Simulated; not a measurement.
Computed with DFT PBE, scalar-relativistic, plane waves, PAW. Settings: cutoff 420 eV, Γ-centred meshes spaced at most about 0.3 Å⁻¹ (2π included), Gaussian smearing. No spin polarisation in the final relaxations.

All energies are static (0 K, no zero-point motion). All come from trial cells, and lower structures may exist.

Problem. Which of these relaxed structures of Sn4SeS3 is the lowest in energy?
A.

Space group R-3m:H (No. 166). a = 4.175 Å, b = 4.175 Å, c = 40.879 Å, α = 90.00°, β = 90.00°, γ = 120.00°
```
atom  site  symmetry       x       y       z
  Sn    6c        3m  0.6667  0.3333  0.9558
  Sn    6c        3m  0.0000  0.0000  0.8742
  Se    3a       -3m  0.0000  0.0000  0.0000
   S    6c        3m  0.3333  0.6667  0.9150
   S    3b       -3m  0.6667  0.3333  0.8333
```

B.

Space group Pm (No. 6). a = 4.514 Å, b = 4.064 Å, c = 11.507 Å, α = 90.00°, β = 90.04°, γ = 90.00°
```tsv
atom	site	symmetry	x	y	z
Sn	1b	m	0.6433	0.5000	0.6139
Sn	1a	m	0.1056	0.0000	0.8752
Sn	1a	m	0.3686	0.0000	0.3795
Sn	1b	m	0.8654	0.5000	0.1253
Se	1b	m	0.5272	0.5000	0.8531
S	1a	m	0.4817	0.0000	0.1542
S	1a	m	0.0240	0.0000	0.6466
S	1b	m	0.9843	0.5000	0.3523
```

Solution. B. It has space group Pm (No. 6); the next, A, with Se and S ordered on rock salt sites, space group R-3m (No. 166), lies 34 meV/atom higher. Counting S or Se atoms around Sn (for each partner element, those within 1.25 times its shortest distance or 1.15 times the sum of covalent radii, where it is the nearest in units of that sum or under 1.3; a plus sign parts groups by distance over the sum of covalent radii; the shortest distance is added where it exceeds 1.18 times the sum of covalent radii; a slash parts the counts of unlike sites), the lowest has Sn 3/3+2 and the next has Sn 6/6 from 2.9 Å.

Weakly bound directions are ill-defined at this level, which has no dispersion term (Pm), and this can change margins and order among such cells. Cells relaxed within their symmetry can be saddle points. Some types were kept out of the candidates beforehand, so the set may lack a known form.

Cost: of two of the runs behind this (PBE cell relaxation; inputs of 8 atoms), the shorter took 6.6 min of wall time and the longer 9.4 min, on one thread of Arm Neoverse V2. Launch command: `dft run input.yaml --threads 1 --pin off --max-ram 2560MiB --backend cpu --events-out ev --progress --plain --runs-dir out`. The hosts were shared, and the program was a development build.
